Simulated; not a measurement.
## Equation of state of germanium, diamond

Method: DFT, revPBE, plane waves (420 eV) with PAW, scalar-relativistic. The PAW files were generated under PBE, with cores re-solved for the functional.

The cell is scaled uniformly from the relaxed one, with fractional coordinates and shape fixed. Energies are extrapolated to zero smearing, pressures are those at the given smearing. Magnetic state: spin not included.

```tsv
V (Å³/atom)	E − E₀ (meV/atom)	P (GPa)
21.586	70.6	9.08
22.567	27.5	5.19
23.548	5.4	2.15
24.529	0.1	-0.28
25.510	8.0	-2.19
26.491	26.4	-3.69
27.473	52.9	-4.86
```

**Question.** Fit a third-order Birch-Murnaghan equation.

**Answer.** V₀ = 24.39 Å³/atom, B₀ = 55 GPa, B₀′ = 4.9.

Time and hardware: 7 timed runs behind this (revPBE equation of state; inputs of 2 atoms) took 1.6 to 2.8 s of wall time each (median 1.9 s), on one thread (processor not recorded). The program was a development build.
